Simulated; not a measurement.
## CdPdF6, a known structure type with other elements, at an estimated volume

```
Pd F Cd
1.0
     2.57004    4.45145    0.00000
    -2.57004    4.45145    0.00000
     0.00000   -2.96763    4.75476
Pd F Cd
1 6 1
Direct
  0.00000 0.00000 0.00000
  0.23400 0.64400 0.74500
  0.86700 0.23400 0.74500
  0.64400 0.86700 0.74500
  0.76600 0.35600 0.25500
  0.13300 0.76600 0.25500
  0.35600 0.13300 0.25500
  0.50000 0.50000 0.50000
```

Method: r2SCAN, no spin polarisation; PAW, plane waves to 500 eV, 6×6×6 Γ-centred mesh, fermi-dirac occupations (width 0.1 eV), atoms fixed.

(1) Describe some of the short contacts.

(2) What does the stress say?

(3) What is the band gap?

(4) Is it stable against the elements?

Origin: a known structure type with other elements, at an estimated volume, so it need not be a known compound. Caveats: atoms or cell far from equilibrium.

## Answers

(1) Pd–F at 1.95 Å: least valence density 0.78 e/Å³ and ELF 0.19 there. F–Cd at 2.02 Å: least valence density 0.62 e/Å³ and ELF 0.10 there. Both are smooth PAW fields, read partly inside the augmentation spheres.

(2) The pressure is 9.7 GPa (compression positive), so with the atoms held at these fractions the cell would first expand; the forces are large, so a full relaxation may end otherwise. The principal stresses 7.8, 10.7, 10.7 GPa differ, so its shape would change too.

(3) The gap is 1.92 eV, direct at the points sampled.

(4) -1.71 eV an atom against the elements' usual phases (free molecules for gases, crystals otherwise, with no correction for O₂ or N₂), so it is bound against them; other compounds may still compete. Relaxing would lower it.

The run behind this (8 atoms in its input) took 2.1 min of wall time on one thread (processor not recorded). The program was a development build.
